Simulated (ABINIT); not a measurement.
Crystal: NbW.

```xyz
2
Lattice="0.0000 2.6733 2.6733 2.6733 0.0000 2.6733 2.6733 2.6733 0.0000" Properties=species:S:1:pos:R:3 pbc="T T T"
Nb    0.0000    0.0000    0.0000
W     2.6733    2.6733    2.6733
```

The cell was built by a generator and needn't be a form met in nature.

* Program: ABINIT 10.8.3 (patched build)
* Task: single point
* Functional: PBE
* Potentials or basis: JTH PAW PBE v2.0
* Cutoff: 435 eV
* k mesh: 9 × 9 × 9
* Occupations: fermi-dirac, width 0.05 eV
* Spin: no spin polarisation

On this cell: pressure 0.5 GPa; largest force zero by symmetry; band gap on the k mesh none (metal or under the smearing width).

The same run follows on a disturbed copy (atoms moved at random, drawn with an rms of 0.05 Å):

```
Nb W
1.0
     0.00000    2.67328    2.67328
     2.67328    0.00000    2.67328
     2.67328    2.67328    0.00000
Nb W
1 1
Direct
  0.98900 0.00112 0.01372
  0.49123 0.49590 0.50149
```

Task: What does the disturbed cell give?

Result: The energy (extrapolated to zero smearing) moves by +11.2 meV/atom; pressure 0.8 GPa; largest force 0.813 eV/Å; band gap on the k mesh none (metal or under the smearing width).

Forces on the atoms (eV/Å):
```
Nb  -0.697 -0.400 -0.120
W    0.697  0.400  0.120
```

Stress tensor (GPa, compression positive):
```
 1.00 -0.05 -0.02
-0.05  0.72 -0.01
-0.02 -0.01  0.59
```

Of two timed runs behind this (PBE single point; inputs of 2 atoms), the shorter took 18 s of wall time and the longer 2.6 min, on one thread of Arm Neoverse V2. Launch command: `abinit run.abi > log 2>&1`. The hosts were shared with other jobs, which can slow a run.
